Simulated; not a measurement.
# zincblende-structured FeS

Method: PBEsol, scalar-relativistic; collinear spin; PAW, 420 eV, 10×10×10 k-mesh, Gaussian smearing of 0.05 eV. The datasets are the program's generated set soft_2.

```yaml
crystal:
  lattice:
    - [0.00000, 2.43285, 2.43285]
    - [2.43285, 0.00000, 2.43285]
    - [2.43285, 2.43285, 0.00000]
  atoms:
    - { symbol: Fe, position: [0.00000, 0.00000, 0.00000] }
    - { symbol: S, position: [0.25000, 0.25000, 0.25000] }
```

The start was a prototype's sites filled with these elements. The Crystallography Open Database lists the compound in space groups P4/nmm, P-62c, P63/mmc, so this is a trial structure.

Magnetic state: non-magnetic, site spin moments none.

The cell above was scaled in volume, its shape and atoms being fixed by the lattice's symmetry. Energies are counted from the cell above.

At this volume the pressure is 0.11 GPa; it isn't quite the equilibrium of this level of theory.

```
V (Å³/atom)  ΔE (meV/atom)  P (GPa)  largest moment (μB)
      13.82              ?        ?                    ?
      14.11            3.1      3.4                 0.00
      14.40            0.0      0.1                 0.00
      14.69            2.5     -2.8                 0.07
      14.98            8.3     -4.8                 0.44
```

Q: Fill in the withheld row.

A: ΔE (meV/atom): 12.5, P (GPa): 7.1, largest moment (μB): 0.00.

Q: Can a bulk modulus be trusted from these points?

A: No. The site moments jump between neighbouring points, so the points belong to different magnetic states and not to one curve.

The magnetic state changes along the curve.

The starting moments died out; a magnetic state reached from other starts isn't excluded. No antiparallel order was tried, and in such compounds it can hold moments and open a gap where a parallel start collapses. The run is a metal.

Run times: 5 of the runs behind this (inputs of 2 atoms) needed 3.2 to 13 s of wall time each (median 6.8 s), on 4 threads (processor not recorded). Launch command: `dft run input.yaml --threads 4 --pin off --max-ram 4096MiB --backend cpu --events-out ev --progress --plain --runs-dir out`. The program was a development build.
